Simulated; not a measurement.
**YN: pressure up to the limit of the methods**

An exercise on one series of results from a longer session: the logs are not shown, and one member is left open.

Program: an electronic-structure code. Level of theory: DFT, PBEsol, PAW with the program's default frozen-core files, scalar-relativistic. These are calculated values, not measurements.

### The structure to begin with

It takes space group Pm-3m (No. 221, cubic). Conventional cell: a = 3.292 Å, b = 3.292 Å, c = 3.292 Å, α = 90.00°, β = 90.00°, γ = 90.00°. Around Y (site symmetry m-3m) lie 8 N at 2.85 Å. N (site symmetry m-3m) is surrounded by 8 Y at 2.85 Å.

Structure file:

```cif
data_structure
_symmetry_space_group_name_H-M 'Pm-3m'
_symmetry_Int_Tables_number 221
_cell_length_a 3.2923
_cell_length_b 3.2923
_cell_length_c 3.2923
_cell_angle_alpha 90.000
_cell_angle_beta 90.000
_cell_angle_gamma 90.000
_cell_volume 35.69
loop_
_atom_site_label
_atom_site_type_symbol
_atom_site_symmetry_multiplicity
_atom_site_Wyckoff_symbol
_atom_site_fract_x
_atom_site_fract_y
_atom_site_fract_z
_atom_site_occupancy
Y1 Y 1 a 0.00000 0.00000 0.00000 1
N1 N 1 b 0.50000 0.50000 0.50000 1
```

The file gives the conventional cell by its symmetry; the runs use the cell typed in the input.

Whether this phase is the stable one at these pressures isn't tested.

Atoms are numbered in the order of the input: Y1, N2.

The first run:

Input file input.yaml:

```yaml
crystal:
  lattice:
    - [3.2923057599, 0.0, 0.0]
    - [0.0, 3.2923057599, 0.0]
    - [0.0, 0.0, 3.2923057599]
  atoms:
    - { symbol: "Y", position: [0.0, 0.0, 0.0] }
    - { symbol: "N", position: [0.5, 0.5, 0.5] }
kpoints:
  mp_grid: { grid: [13, 13, 13] }
scf:
  occupations: { method: fermi_dirac, width: 0.08 }
hamiltonian:
  xc: pbesol
  pseudopotentials: { kind: paw }
output:
  forces: true
  stress: true
  write_density: true
  write_potential: true
  elf: true
  volumetric_format: npy
relax:
  f_tol: 0.005
  max_steps: 40
  cell: {}
```

Launch:

```sh
dft run input.yaml --threads 1 --pin off --max-ram 2048MiB --backend cpu --events-out ev --progress --plain --runs-dir out
```

Steps of the session up to this table: Cell relaxed at zero pressure, PAW; More of the same log: cell relaxed at zero pressure; Volume scaled by 1, PAW; Volume scaled by 0.88, PAW; Volume scaled by 0.78, PAW; Volume scaled by 0.68, PAW; Volume scaled by 0.58, PAW; Volume scaled by 0.5, PAW; Volume scaled by 0.43, PAW; Volume scaled by 0.43, PAW (cutoff 250 eV).

One of the session's tables, all rows but one given; the rest of the session is left out.

| method | volume over the first | volume (Å³/atom) | pressure (GPa) |
| --- | --- | --- | --- |
| PAW | 1 | 12.941 | 0.00 |
| PAW | 0.88 | 11.388 | 27.01 |
| PAW | 0.78 | ? | ? |
| PAW | 0.68 | 8.800 | 138.70 |
| PAW | 0.58 | 7.506 | 269.51 |
| PAW | 0.5 | 6.470 | 458.26 |
| PAW | 0.43 | 5.565 | 741.37 |
| PAW (cutoff 250 eV) | 0.43 | 5.565 | 738.52 |

Estimate the missing values for PAW, 0.78.

**Answer.** volume (Å³/atom): 10.094; pressure (GPa): 67.47. In the column «volume (Å³/atom)» it lies between PAW, 0.68 (8.800) and PAW, 0.88 (11.388).

To keep in mind: At pressures up to 741 GPa the PAW spheres may overlap and frozen cores may not hold, so those PAW values are rough without an all-electron check. Warnings in the runs' records: cutoff below recommended.

Time and hardware: 9 timed runs behind this (inputs of 2 atoms) took 0.96 to 16 s of wall time each (median 2 s), on one thread of Arm Neoverse V1. The hosts were shared, and the program was a development build.
